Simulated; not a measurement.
**NbN under strain: ¹⁴N nuclear quadrupole resonance**

Cell: an entry of the Crystallography Open Database (COD), relaxed with PBE at fixed cell and then changed (z stretched by 2 %, ions relaxed).

```
CELL_PARAMETERS angstrom
0.00000 2.19450 2.23839
2.19450 0.00000 2.23839
2.19450 2.19450 0.00000
ATOMIC_POSITIONS crystal
Nb 0.50000 0.50000 0.50000
N 0.00000 0.00000 0.00000
```

Sites (sets of like atoms) are named by element and the number of their first atom in this list.

Method: Kohn–Sham DFT, PBE, plane waves and PAW, scalar-relativistic, collinear spin, 420 eV cutoff, Γ-centred 18×18×18 k-points, Fermi–Dirac smearing 0.05 eV. Start moments as typed (μB): 2 on each Nb, none on the rest.

¹⁴N: I = 1, Q = 20.44 mb (year-2017 value). Static lattice, zero field.

Question: The simulated lines lie at 0.269 MHz. What are |C_Q|, η and |V_zz| at N?

Answer: For I = 1 the lines are ν± = (3/4)|C_Q|(1 ± η/3) and ν₀ = |C_Q|η/2. Here |C_Q| = 0.359 MHz, η = 0.00 and |V_zz| = 0.73 × 10²¹ V/m². The calculation gives V_zz positive; the lines don't show the sign. The site has 6 Nb at 2.19–2.24 Å.

An axis of threefold or higher order runs through N, so V_zz lies along it and η is zero.

With no gap above 0.1 eV, as in a metal, the gradients can converge slowly in k. Without spin–orbit coupling (the program notes it for Nb) the gradients can shift by some per cent, and by up to a factor of two, as the program warns. The start moments die out, and the run ends without spin.

The relaxation (1 step) took 26 s of wall time (27 s of CPU time) and 0.62 GiB at its peak, on 1 thread of Intel Xeon Platinum 8488C (Sapphire Rapids) (x86_64; 16 cores open to the job, memory cap 3.0 GiB, no GPU), a shared host with a load of 0.5 a core.
